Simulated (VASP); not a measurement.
# FeO: spin-polarised run without U

FeO, P4_2/mmc (no. 131), 4 atoms in the cell. LDA; PAW potentials Fe, O (LDA set).

Form of DFT+U: none; U: none; Moments started: antiparallel.

## Input

INCAR:
```
  PREC = Accurate
  ENCUT = 520
  EDIFF = 1E-6
  NELM = 200
  ALGO = Normal
  ISMEAR = 0
  SIGMA = 0.05
  LREAL = F
  LASPH = T
  LMAXMIX = 4
  LORBIT = 11
  LWAVE = F
  LCHARG = F
  GGA = CA
  VOSKOWN = 1
  ISPIN = 2
  MAGMOM = 4 -4 0 0
  ISIF = 2
  AMIX = 0.2
  BMIX = 1E-4
  AMIX_MAG = 0.8
  BMIX_MAG = 1E-4
```

KPOINTS:
```
k-points
0
Gamma
  7 7 4
```

POSCAR:
```
FeO
1.0
    3.0458920022      0.0000000000      0.0000000000
    0.0000000000      3.0458920022      0.0000000000
    0.0000000000      0.0000000000      5.4642115070
Fe O
2 2
Direct
    0.5000000000      0.0000000000      0.5000000000
    0.0000000000      0.5000000000      0.0000000000
    0.5000000000      0.5000000000      0.2500000000
    0.5000000000      0.5000000000      0.7500000000
```

Commands:
```
cat potpaw_LDA.64/Fe/POTCAR potpaw_LDA.64/O/POTCAR > POTCAR
mpirun -np 4 vasp_std > vasp.out
```

## Result

- Gap (eV): 0.00
- Largest site moment (muB): 3.22

The moments started antiparallel.

Limits: this is another structure than the stable one of the compound; the cell is the same for all forms and was relaxed for none; one set of starting moments was run, so another spin state or magnetic order may lie lower; functionals without U often close the gap of such magnetic crystals.

VASP 6.6.1 took 20 s on 4 cores (Intel Xeon Platinum 8559C (Emerald Rapids)), a shared host.
